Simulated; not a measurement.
Theory: DFT PBE, scalar-relativistic, plane waves, PAW. All cells share a 420 eV cutoff and Γ-centred k meshes spaced at most about 0.3 Å⁻¹ (about 0.25 or finer for metals, 2π included). No spin polarisation.

All energies are static (0 K, no zero-point motion).

Compare these two cells of MgCdTe3, each relaxed at this level.

A. Space group Pm-3m (No. 221), cubic, a = 5.501 Å. Around Mg lie 6 Te at 2.75 Å; Cd is surrounded by 12 Te at 3.89 Å; around Te lie 2 Mg at 2.75 Å, 4 Cd at 3.89 Å and 8 Te at 3.89 Å.

B. Space group Pm-3m (No. 221), cubic, a = 5.601 Å. Around Mg lie 12 Te at 3.96 Å (long against covalent radii, as for large ions); Cd has 6 Te at 2.80 Å; Te is surrounded by 2 Cd at 2.80 Å, 4 Mg at 3.96 Å and 8 Te at 3.96 Å.

Question: Which would you expect to be lower, and how large is the difference?

Answer: A is lower, by 153 meV/atom. A has the cubic perovskite type, space group Pm-3m (No. 221), 33.3 Å³/atom and no gap on its mesh; B has the cubic perovskite type, space group Pm-3m (No. 221), 35.1 Å³/atom and no gap. Counting Te atoms around Cd and Mg (those within 1.25 times the shortest such distance or 1.15 times the sum of covalent radii, 1.27 where that leaves under three; the shortest distance is added where it exceeds 1.18 times the sum of covalent radii), A has Mg 6, Cd 12 from 3.9 Å and B has Mg 12 from 4.0 Å, Cd 6. The denser one is the lower, and pressure would at first widen the difference. Even the lower one lies +0.22 eV/atom against the reference forms of the elements (uncorrected), so neither is stable at this level. Both come from invented guesses. The lowest form computed isn't among them: it has space group R32 (No. 155), 35.4 Å³/atom and lies 0.50 eV/atom below the best shown.

These runs have no spin–orbit coupling, which can matter for Te. Cells relaxed within their symmetry can be saddle points. Some candidate types were left out of the draw beforehand, so a known form may be missing.
